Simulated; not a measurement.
## WC-type SrTe

Computed with an electronic-structure code (plane waves, PAW, 500 eV cutoff): r²SCAN, scalar-relativistic, no spin polarisation, Γ-centred 6×6×6 mesh, 0.05 eV Gaussian smearing. The datasets are the program's generated set soft_2.

```
Sr Te
1.0
     4.58193    0.00000    0.00000
    -2.29096    3.96807    0.00000
     0.00000    0.00000    4.21303
Sr Te
1 1
Direct
  0.00000 0.00000 0.00000
  0.66667 0.33333 0.50000
```

This is a trial structure: the heavier alkaline earths' oxides and chalcogenides take the rock-salt structure.

The cell is relaxed to zero pressure at this level.

Path: Γ–M–K–Γ–A–L–H–A | L–M | H–K, with Γ = (0.000, 0.000, 0.000), M = (0.500, 0.000, 0.000), K = (0.333, 0.333, 0.000), A = (0.000, 0.000, 0.500), L = (0.500, 0.000, 0.500), H = (0.333, 0.333, 0.500) in reciprocal vectors of the calculation's cell.

Is it a metal or an insulator, and if it has a gap, where are the band edges on this path?

An insulator with a gap of 2.29 eV on the path, the valence band topping at Γ and the conduction band bottoming at Γ; the smallest direct gap is 2.29 eV.

Levels between -6 and 6 eV from the Fermi level at the path's named points:
| point | below E_F (eV) | above E_F (eV) |
| --- | --- | --- |
| Γ | -1.70 -1.70 -1.14 | 1.14 1.92 4.34 4.34 4.68 4.68 |
| M | -3.89 -1.79 -1.43 | 1.20 4.10 4.21 4.72 5.02 5.04 |
| K | -3.43 -2.96 -1.43 | 2.70 3.31 3.43 3.64 |
| A | -4.28 -1.35 -1.35 | 2.81 2.81 3.65 3.65 4.31 4.47 |
| L | -3.42 -3.04 -2.11 | 1.44 3.66 4.98 5.12 |
| H | -3.32 -3.17 -2.32 | 2.02 3.37 4.62 5.65 |

Formal charges Sr²⁺, Te²⁻ balance and leave closed shells on every ion, so a band insulator is expected, and the gap is 2.29 eV.

Semilocal functionals underestimate band gaps, commonly by a third or more. For elements this heavy, spin–orbit coupling would shift levels and gaps; it isn't included here.

Run time: the r2SCAN single point behind this (2 atoms in its input) took 29 s on 2 threads of Arm Neoverse V1, with a peak memory of 0.54 GiB. The command was `dft run input.yaml --threads 2 --pin off --max-ram 2662MiB --backend cpu --events-out ev --progress --plain --runs-dir out`. The host was shared with other jobs. The program was a development build.
